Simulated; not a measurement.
Put GaSe4 in P4/mcc (No. 124): Ga on 2a; Se on 8m. This trial cell of GaSe4 was written down by chemical analogy.

These are results of an electronic-structure code, DFT PBE, scalar-relativistic, plane waves, PAW, not measurements. Cutoff 420 eV, Γ-centred mesh, Gaussian smearing, no spin polarisation.

Energies over the elements count from the elements' standard structures at the same level, with no fitted energy shifts.

**Question.** Which cell and coordinates does it relax to?

**Answer.**

Space group P4/mcc (No. 124). a = 5.822 Å, b = 5.822 Å, c = 7.076 Å, α = 90.00°, β = 90.00°, γ = 90.00°
```csv
atom,site,symmetry,x,y,z
Ga,2a,422,0.0000,0.0000,0.7500
Se,8m,m..,0.3575,0.1432,0.5000
```

Ga is surrounded by 8 Se at 2.86 Å; Se has 1 Se at 2.35 Å and 2 Ga at 2.86 Å. Another local minimum with the same sites may exist.

**Question.** Where does its energy lie, and is it a metal?

**Answer.** The formation energy is +0.01 eV/atom and the gap on the 6×6×6 mesh of the 10-atom cell is 0 eV (a metal). The formation energy is too near zero to say whether this cell lies below the elements.

The last run used Gaussian smearing of 0.10 eV. The k mesh leaves some 4 meV/atom of noise in the energy of each metallic cell. The reference form of Se is held partly by dispersion forces, which this level lacks. A structure relaxed within its symmetry needn't be a true minimum. Another cell of the same search, in P-3m1, lies 144 meV/atom lower, so this cell isn't the stable form at this level.

Cost: 3 of the runs behind this (PBE cell relaxation; inputs of 10 atoms) needed 50 s to 4.8 min of wall time each, on one thread of Intel Xeon at 2.7 GHz. Launch command: `dft run input.yaml --threads 1 --pin off --max-ram 2560MiB --backend cpu --events-out ev --progress --plain --runs-dir out`. The hosts were shared, and the program was a development build.
